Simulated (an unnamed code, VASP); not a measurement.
# SiO: VASP beside the unnamed code

INCAR

```
PREC = Accurate
ENCUT = 520
EDIFF = 1E-7
ISMEAR = 0
SIGMA = 0.05
LREAL = F
LASPH = T
NELM = 80
ALGO = Fast
ISIF = 2
LWAVE = F
LCHARG = F
LDIPOL = T
IDIPOL = 3
DIPOL = 0.5 0.5 0.393
GGA = PE
IVDW = 12
NBANDS = 30
```

KPOINTS

```
regular mesh
0
Gamma
  6 10 1
```

File POSCAR:

```
SiO
1.0
    4.4361085895      0.0000000000      0.0000000000
    0.0000000000      2.6750284113      0.0000000000
    0.0000000000      0.0000000000     21.7141017286
Si O
4 4
Direct
    0.1680210654      0.2500000000      0.3042746574
    0.6680210654      0.7500000000      0.2072385980
    0.0013543988     -0.2500000000      0.5786148506
    0.5013543988      0.2500000000      0.4815787913
    0.3919789346      0.7500000000      0.2698897229
   -0.1080210654      0.2500000000      0.2416235326
    0.2253122679      0.2500000000      0.5442299161
   -0.2746877321     -0.2500000000      0.5159637258
```

Input for the unnamed code:

```yaml
crystal:
  lattice:
    - [4.4361085895, 0.0, 0.0]
    - [0.0, 2.6750284113, 0.0]
    - [0.0, 0.0, 21.7141017286]
  atoms:
    - { symbol: Si, position: [0.1680210654, 0.25, 0.3042746574] }
    - { symbol: Si, position: [0.6680210654, 0.75, 0.207238598] }
    - { symbol: O, position: [0.3919789346, 0.75, 0.2698897229] }
    - { symbol: O, position: [-0.1080210654, 0.25, 0.2416235326] }
    - { symbol: Si, position: [0.0013543988, -0.25, 0.5786148506] }
    - { symbol: Si, position: [0.5013543988, 0.25, 0.4815787913] }
    - { symbol: O, position: [0.2253122679, 0.25, 0.5442299161] }
    - { symbol: O, position: [-0.2746877321, -0.25, 0.5159637258] }
basis:
  ecutwfc: 420
kpoints:
  mp_grid: { grid: [6, 10, 1] }
hamiltonian:
  xc: pbe
  dispersion: d3bj
scf:
  occupations: { method: gaussian, width: 0.05 }
output:
  forces: true
  eigenvalues: true
efield:
  axis: 3
  dipole_correction: true
  ramp_width: 0.04
```

Alike in both runs: task single point; functional PBE; dispersion D3(BJ); k mesh 6 × 10 × 1; occupations gaussian, width 0.05 eV; no spin polarisation.

```csv
,VASP,unnamed code
version,VASP 6.6.1,unnamed code
potentials or method,"VASP PAW PBE potentials, release 64 (Si, O)","scalar-relativistic, plane waves, PAW"
plane-wave cutoff (eV),520,420
valence electrons in the cell,40,40
```

VASP gave:

```
gap on the k mesh at the Fermi level (eV) : 0.84
least direct gap on the mesh (eV)         : 0.84
rms of the force components (eV/Å)        : 0.024
```

Question: What did the unnamed code give for the same quantities?

Answer: gap on the k mesh at the Fermi level (eV): 0.82; least direct gap on the mesh (eV): 0.82; rms of the force components (eV/Å): 0.024.

Time and hardware:

|  | VASP | unnamed code |
| --- | --- | --- |
| wall time | not given | 20 s |
| run on | 1 core | 1 thread |
| processor | Intel Xeon 6975P-C (Granite Rapids) | Arm Neoverse V1 |
| launch command | `mpirun -np 1 vasp_std > vasp.out` | `dft run input.yaml --threads 1 --pin off --max-ram 3072MiB --backend cpu --events-out ev --progress --plain --runs-dir out` |

Each run was timed once on a host shared with other jobs, which can slow it. A run may also have computed things that aren't shown. The unnamed code was a development build.
